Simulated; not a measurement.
Ti2O3: pressure and energy above lowest point against volume per atom

Results calculated with a development build, not measured. Equation of state of a cubic crystal from periodic Kohn-Sham density functional theory without spin; pressure corrected for the finite basis.

Cell of the first row (space group Pn-3m, No. 224):
```
CELL_PARAMETERS angstrom
4.67250 0.00000 0.00000
0.00000 4.67250 0.00000
0.00000 0.00000 4.67250
ATOMIC_POSITIONS crystal
Ti 0.25000 0.25000 0.25000
Ti 0.75000 0.75000 0.25000
Ti 0.75000 0.25000 0.75000
Ti 0.25000 0.75000 0.75000
O 0.50000 0.00000 0.00000
O 0.00000 0.50000 0.00000
O 0.00000 0.00000 0.50000
O 0.50000 0.50000 0.00000
O 0.50000 0.00000 0.50000
O 0.00000 0.50000 0.50000
```

Settings of every row: formula Ti2O3; structure type cubic X2O3; functional PBE; spin treatment none; k mesh 12x12x12; occupation method fermi-dirac; occupation width 0.061225619 eV; wave cutoff 420 eV; datasets soft-1 PAW; density cutoff ratio 4.

Limits: a cubic model structure, not a phase known at ambient conditions; modest k-mesh, values are not fully converged in k.

```csv
row,volume per atom (Å³),pressure (GPa),energy above lowest point (meV/atom)
1,10.201,14.523,27.83
2,10.418,?,?
3,10.635,4.3,2.83
4,10.852,-0.051,0
5,11.069,-3.963,2.76
6,11.286,-7.482,10.55
7,11.503,-10.646,22.87
```

Question: what pressure and energy above lowest point should row 2 give?

Worked fit of pressure. Take u = (V_r/V)^(2/3) − 1 with V_r = 10.96 Å³ an atom, which is twice the finite (Eulerian) strain; such expansions in the strain, on which the Birch-Murnaghan equation of state is built, carry the rest volume and the bulk modulus. The shown rows have u = 0.04901, 0.02027, 0.00662, -0.00658, -0.01935, -0.03172. Least squares give pressure = −2.0489 + 296.342 × u + 819.35 × u² + 680.9 × u³ GPa; a parabola predicts inner rows, each left out in turn, worse (root mean square 0.014 against 0.00098 GPa). The rows lie off it by 0.000, 0.000, 0.000, 0.001, -0.001, 0.000. The pressure vanishes at u = 0.0068, or V = 10.85 Å³ an atom, and there the bulk modulus at fixed shape and fractions is B = −V dP/dV = (2/3)(1 + u) dP/du = 206 GPa. The withheld row has u = 0.03439, so the fit gives −2.0489 + 296.342 × (0.03439) + 819.35 × (0.03439)² + 680.9 × (0.03439)³ = 9.139 GPa.

The calculation gave 9.14 GPa. The fit lies 0.001 GPa (0.004 % of the column's range) below it, one unit of the last digit.

Worked fit of energy above lowest point. Take u = (V_r/V)^(2/3) − 1 with V_r = 10.96 Å³ an atom, which is twice the finite (Eulerian) strain; such expansions in the strain, on which the Birch-Murnaghan equation of state is built, carry the rest volume and the bulk modulus. The shown rows have u = 0.04901, 0.02027, 0.00662, -0.00658, -0.01935, -0.03172. Least squares give energy above lowest point = 0.71 − 209.88 × u + 15472.6 × u² + 2049 × u³ meV/atom; a parabola predicts inner rows, each left out in turn, worse (root mean square 0.041 against 0.00084 meV/atom). All shown rows lie on it to the printed digit. Its lowest point lies at u = 0.0068, or V = 10.85 Å³ an atom, and the curvature there gives the bulk modulus at fixed shape and fractions, B = (4/9)(1 + u)² E″(u)/V = 206 GPa. The withheld row has u = 0.03439, so the fit gives 0.71 − 209.88 × (0.03439) + 15472.6 × (0.03439)² + 2049 × (0.03439)³ = 11.87 meV/atom.

The calculation gave 11.87 meV/atom. The fit meets it to the printed digit.
